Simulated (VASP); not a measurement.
A run of VASP 6.6.1:

File INCAR:

```
SYSTEM = ZrS2
PREC = Accurate
ENCUT = 520
EDIFF = 1E-6
ISMEAR = -1
SIGMA = 0.02
LREAL = .FALSE.
LASPH = .TRUE.
NELM = 100
ALGO = Fast
ISIF = 2
LWAVE = .FALSE.
LCHARG = .FALSE.
GGA = PE
NBANDS = 19
```

The input KPOINTS:

```
Automatic mesh
0
G
  8 8 8
  0 0 0
```

File POSCAR:

```
ZrS2
1.0
    1.7823799399      1.0290575381      5.8740267404
   -1.7823799399      1.0290575381      5.8740267404
    0.0000000000     -2.0581150762      5.8740267404
Zr S
1 2
Direct
   -0.0001883355     -0.0001883355     -0.0001883355
    0.4216655629      0.4216655629      0.4216655629
    0.2451894396      0.2451894396      0.2451894396
```

Potentials or basis: VASP PAW PBE potentials, release 64 (Zr_sv, S).

Launch:

```console
$ cat potpaw_PBE.64/Zr_sv/POTCAR potpaw_PBE.64/S/POTCAR > POTCAR
$ mpirun -np 1 vasp_std > vasp.out
```

Hardware: 1 thread of Intel(R) Xeon(R) 6975P-C (Granite Rapids), on a shared host.

Question: How long does it take, and how much memory?

Answer: Run time: 2.3 min on 1 thread of Intel(R) Xeon(R) 6975P-C (Granite Rapids) (shared host), peak memory 0.35 GiB. Counts: scf iterations 18, k points 65.
